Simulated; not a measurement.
How far is PAW off for ZrSi?

```xyz
2
Lattice="0.0000 3.0432 3.0432 3.0432 0.0000 3.0432 3.0432 3.0432 0.0000" Properties=species:S:1:pos:R:3 pbc="T T T"
Zr    0.0000    0.0000    0.0000
Si    1.5216    1.5216    1.5216
```

Atoms are numbered in the order listed.

The cell was built from the zincblende type and relaxed in the same program, and has space group F-43m; it needn't be a known or the stable phase.

Levels of theory: DFT, PBE, PAW with the program's default frozen-core files, scalar-relativistic; DFT, PBE, all-electron LAPW, scalar-relativistic.

For PAW: a Γ-centred 10×10×10 k mesh, Fermi–Dirac smearing of 0.03 eV, cutoff 420 eV, no spin polarisation. LAPW targets a basis error of 0.25 meV/atom. The runs share mesh, smearing and spin set-up. Plane-wave (PAW) pressures include the program's estimate of the Pulay term.

Stress and pressure are positive in compression.

Levels count from the top of the valence band.

PAW results:

```csv
quantity,PAW
pressure (GPa),-0.01
band gap (eV),0.035
highest filled level at W (eV),-0.035
lowest empty level at W (eV),0.042
highest filled level at L (eV),-1.016
lowest empty level at L (eV),1.783
highest filled level at X (eV),-0.014
lowest empty level at X (eV),0.097
```

**Question.** What does all-electron LAPW give for the same quantities?

**Answer.** 
```tsv
quantity	LAPW
pressure (GPa)	-0.03
band gap (eV)	0.036
highest filled level at W (eV)	-0.034
lowest empty level at W (eV)	0.042
highest filled level at L (eV)	-1.015
lowest empty level at L (eV)	1.785
highest filled level at X (eV)	-0.014
lowest empty level at X (eV)	0.099
```

Timing: of two timed runs behind this (inputs of 2 atoms), the shorter took 27 s of wall time and the longer 42 s, on one thread of Arm Neoverse V1. Launch command: `dft run input.yaml --threads 1 --pin off --max-ram 2048MiB --backend cpu --events-out ev --progress --plain --runs-dir out`. The hosts were shared, so the times are rough. The program was a development build.
